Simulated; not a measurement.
**Strain and the gap of MgBr2 (CdI2 type)**

MgBr2 built on the CdI2 prototype, relaxed with r2SCAN+rVV10 in a plane-wave code. The symmetry is P-3m1 (No. 164, trigonal); a = 3.827 Å, c = 6.269 Å in the conventional setting, 26.51 Å³ an atom. Around Mg lie 6 Br at 2.67 Å; around Br lie 3 Mg at 2.67 Å.

The axes x, y and z are those of this cell:
```
CELL_PARAMETERS angstrom
3.82742 0.00000 0.00000
-1.91371 3.31464 0.00000
0.00000 0.00000 6.26934
ATOMIC_POSITIONS crystal
Mg 0.00000 0.00000 0.00000
Br 0.33333 0.66667 0.23923
Br 0.66667 0.33333 0.76077
```

Unstrained: PBE gives a direct gap of 4.363 eV at Γ. r2SCAN gives a direct gap of 5.203 eV at Γ. With HSE06 the gap is 5.584 eV and direct, at Γ. Meshes: PBE 12×12×4, r2SCAN 12×12×4, HSE06 6×6×4. Strains are changes of length per length, and xy shears are angles. After each strain the atoms were relaxed again with r2SCAN+rVV10 within the symmetry that the strain leaves, so tilts or polar shifts that break it weren't tested; points keep the names that they have in the unstrained zone. Calculated for a static, non-magnetic cell.

Changes of the least gap in eV (an overlap counts as a negative gap):

| strain | volume change (%) | space group | PBE | r2SCAN | HSE06 |
| --- | --- | --- | --- | --- | --- |
| epitaxial -2.0 % in the xy plane, free normal strain +1.06 % | -2.9 | P-3m1 | +0.233 | +0.250 | +0.238 |
| uniaxial +5.0 % along z | +5.0 | P-3m1 | +0.158 | +0.151 | +0.149 |
| xy shear, engineering strain (angle) +5.0 % | -0.1 | P-1 | -0.035 | -0.037 | -0.038 |
| isotropic +5.0 % on every length | +15.8 | P-3m1 | -0.379 | -0.427 | -0.400 |
| uniaxial -5.0 % along x | -5.0 | C2/m | +0.115 | +0.133 | +0.119 |

Epitaxial -2.0 % in the xy plane, free normal strain +1.06 %. HSE06: the gap goes from 5.584 to 5.822 eV (+0.238 eV). Stress change with PBE, compression positive: xx +1.68, yy +1.68, zz +0.18 GPa.

Uniaxial +5.0 % along z, other directions held. HSE06: the gap goes from 5.584 to 5.733 eV (+0.149 eV). Stress change with PBE, compression positive: xx -0.31, yy -0.31, zz -0.84 GPa.

Xy shear, engineering strain (angle) +5.0 %. HSE06: the gap goes from 5.584 to 5.546 eV (-0.038 eV). Stress change with PBE, compression positive: xx +0.05, yy +0.14, zz +0.03, xy -1.08, xz +0.09 GPa.

Isotropic +5.0 % on every length. PBE: the gap goes from 4.363 to 3.984 eV (-0.379 eV); least and direct gap lie within 0.04 eV, so its kind isn't settled. r2SCAN: the gap goes from 5.203 to 4.776 eV (-0.427 eV); least and direct gap lie within 0.04 eV, so its kind isn't settled. HSE06: the gap goes from 5.584 to 5.184 eV (-0.400 eV). Stress change with PBE, compression positive: xx -3.36, yy -3.36, zz -1.33 GPa. For HSE06, dE_g/d ln V = -2.7 eV over this step.

Uniaxial -5.0 % along x, other directions held. HSE06: the gap goes from 5.584 to 5.703 eV (+0.119 eV). Stress change with PBE, compression positive: xx +3.80, yy +1.05, zz +0.63, yz -0.14 GPa.

Spin-orbit coupling is left out.

The meshes of the hybrids are coarse, so their gaps aren't converged to the digits shown.

Wall times with 3 atoms in the input: PBE single point (6 runs), 4.1 to 14 s each; r2SCAN single point (6 runs), 9.4 to 29 s each; HSE06 single point (6 runs), 2 to 5 min each. They ran on 2 threads (processor not recorded). This isn't a like-for-like benchmark. The program was a development build.
